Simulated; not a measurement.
YLuAs2 (ordering on rocksalt): the band gap by level of theory

All numbers come from an electronic-structure code. The calculation is non-magnetic, and the structure need not be a phase that has been made.

YLuAs2 as one 4-atom ordering (P4/mmm) on the rocksalt lattice, relaxed with r2SCAN. Space group P4/mmm (No. 123), tetragonal; conventional cell a = 4.069 Å, c = 5.749 Å, 23.80 Å³ an atom. Y has 6 As at 2.87–2.88 Å; As has 2 Y at 2.87 Å and 4 Lu at 2.88 Å; Lu has 6 As at 2.87–2.88 Å; As has 2 Lu at 2.87 Å and 4 Y at 2.88 Å.

Relaxed lattice by functional, symmetry kept:
```
functional  k mesh  a (Å)  c (Å)  volume (Å³/atom)
       PBE   6×6×4  4.075  5.763             23.92
    r2SCAN   6×6×4  4.069  5.749             23.80
```

Band edges at fixed r2SCAN geometry:

| level | k mesh | gap (eV) | kind | edges | least direct gap (eV) | rough cost |
| --- | --- | --- | --- | --- | --- | --- |
| PBE | 6×6×4 | none (overlap 0.98) | – | – | – | 16 core-seconds |
| PBE+SOC | 6×6×4 | none (overlap 1.13) | – | – | – | 90 core-seconds |
| r2SCAN | 6×6×4 | none (overlap 0.67) | – | – | – | 24 core-seconds |

All runs use a smearing of 0.02 eV.
Wave cutoffs: 420 eV, 500 eV (r2SCAN).
Costs come from shared machines and give only the order; PBE's includes the band path. The runs had 2 threads of Arm Neoverse V1 (shared host).

With r2SCAN the bands overlap by 0.67 eV (counted from 1, band 33 peaks at Γ and band 34 bottoms out at M): no gap. PBE+SOC gives no gap: the lowest nominally empty band dips 1.13 eV below the top of the last filled one (its bottom at M, the top at Γ), so the cell is a metal or semimetal at this level.

No level opens a gap, but no hybrid is among them, and semilocal functionals can close a real gap.

Only the levels marked +SOC include spin-orbit coupling.
